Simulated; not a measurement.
## B vacancy in LaB6

Computed with a plane-wave PAW code (scalar-relativistic, PAW set soft_2): PBE, no spin polarisation, 420 eV cutoff, k-mesh 4×4×4 shifted by half a step.

The relaxed host crystal (no gap at this level of theory):

```xyz
7
Lattice="4.1548 0.0000 0.0000 0.0000 4.1548 0.0000 0.0000 0.0000 4.1548" Properties=species:S:1:pos:R:3 pbc="T T T"
La    0.0000    0.0000    0.0000
B     0.8302    2.0774    2.0774
B     3.3246    2.0774    2.0774
B     2.0774    2.0774    0.8302
B     2.0774    2.0774    3.3246
B     2.0774    0.8302    2.0774
B     2.0774    3.3246    2.0774
```

Supercell of 28 atoms, rows of the matrix [[-1,1,1],[1,-1,1],[1,1,-1]] times the cell vectors; B vacancy at (0.200, 0.500, 0.500) in fractions of the cell above. Atoms are relaxed at the host's cell, from a start shaken by 0.05 Å near the defect.

Distances from the empty B site (Å), by shell of the perfect crystal:

```
shell  perfect crystal  relaxed, charge 0
  1 B             1.66               1.65
  4 B             1.76               1.77
  1 B             2.49               2.48
```

| charge | gap of the cell on the mesh (eV) |
| --- | --- |
| 0 | 0.00 |

Formation energy of the neutral defect: 3.58 eV, taking atoms from and to the elements' standard states (no corrections for gases), so it belongs to those chemical potentials alone.

Caveats: small supercell, so energies and levels can be off by tenths of an eV; one random start near the defect, so other minima are possible.

Wall time of the runs, where recorded: PBE single point (28 atoms), 1.3 s; PBE cell relaxation (2 runs, 7 atoms), 1.3 to 1.6 s each; PBE relaxation (27 atoms), 33 s. They ran on 8 threads of Intel Xeon 6975P-C (Granite Rapids). Launch command: `dft run input.yaml --threads 8 --pin off --max-ram 14336MiB --backend cpu --events-out ev --progress --plain --runs-dir out`. Each time covers all that its run computed. The machines were shared with other jobs. The program was a development build.
